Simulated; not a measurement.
**Relaxing phosphorus (simple cubic)**

All numbers below come from an electronic-structure code, DFT, r2SCAN, plane waves (500 eV) with PAW, scalar-relativistic. The PAW files were generated under PBE, with cores re-solved for the functional.

k-point mesh 12×12×12, Fermi-Dirac smearing 0.1 eV, no spin polarisation. Cell and atoms relax.

Starting structure:

```cif
data_structure
_symmetry_space_group_name_H-M 'P 1'
_symmetry_Int_Tables_number 1
_cell_length_a 2.5428
_cell_length_b 2.5428
_cell_length_c 2.5428
_cell_angle_alpha 90.000
_cell_angle_beta 90.000
_cell_angle_gamma 90.000
_cell_volume 16.44
loop_
_atom_site_label
_atom_site_type_symbol
_atom_site_fract_x
_atom_site_fract_y
_atom_site_fract_z
_atom_site_occupancy
P1 P 0.00000 0.00000 0.00000 1
```

What cell does the relaxation end in?

Pm-3m with a = 2.431 Å; 14.37 Å³ per atom against 16.44 at the start (-12.6 %).

How much energy does the relaxation gain?

77.8 meV per atom.

Timing: the r2SCAN relaxation behind this took 13 s on one thread of Intel Xeon Platinum 8259CL (Skylake/Cascade Lake). The host was shared with other jobs. The program was a development build.
